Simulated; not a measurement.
## Ta5N6 at a changed volume: Coordination and Ta-181 quadrupole coupling

Cell: a COD entry, relaxed with PBE at fixed cell and then changed (volume scaled by 1.06, ions relaxed).

```cif
data_Ta5N6
_symmetry_space_group_name_H-M 'P6_3/mcm'
_symmetry_Int_Tables_number 193
_cell_length_a 5.2775
_cell_length_b 5.2775
_cell_length_c 10.5561
_cell_angle_alpha 90.000
_cell_angle_beta 90.000
_cell_angle_gamma 120.000
loop_
_atom_site_label
_atom_site_type_symbol
_atom_site_symmetry_multiplicity
_atom_site_Wyckoff_symbol
_atom_site_fract_x
_atom_site_fract_y
_atom_site_fract_z
Ta1 Ta 4 d 0.3333 0.6667 0.0000
Ta5 Ta 6 g 0.3233 0.0000 0.2500
N N 12 k 0.3434 0.0000 0.6224
```

One atom of each set is listed.

All values are calculated (DFT, PBE, plane waves and PAW, scalar-relativistic, 420 eV cutoff, Γ-centred 8×8×4 k-points, Fermi–Dirac smearing 0.05 eV), not measured.

Q(Ta-181) = 3170 mb.

(1) Order the Ta environments from the weakest to the strongest quadrupole coupling.
A. Ta1: 6 N at 2.16 Å
B. Ta5: 6 N at 2.22 Å

Results:

(1) A (129 MHz, η = 0.00), B (963 MHz, η = 0.11).

An axis of threefold or higher order runs through Ta1, so V_zz lies along it and η is zero.

The run finds no gap above 0.1 eV (a metal, or nearly one), so the gradients can move by 10 % or more with the k-mesh. Without spin–orbit coupling the gradients at and beside Ta can be off by some per cent, at some sites by more. With these PAW files V_zz is typically within 2 to 3 % of all-electron values, but misses above 10 % occur on Ta. At this changed cell the PBE pressure is -9 GPa.

The run behind this (22 atoms in its input) took 19 s of wall time on 4 threads of AMD EPYC 9R45 (Zen 5), with a peak memory of 1.5 GiB. Command: `dft run input.yaml --threads 4 --pin off --max-ram 8192MiB --backend cpu --events-out ev --progress --plain --runs-dir out`. The host was shared, so the time is rough. The program was a development build.
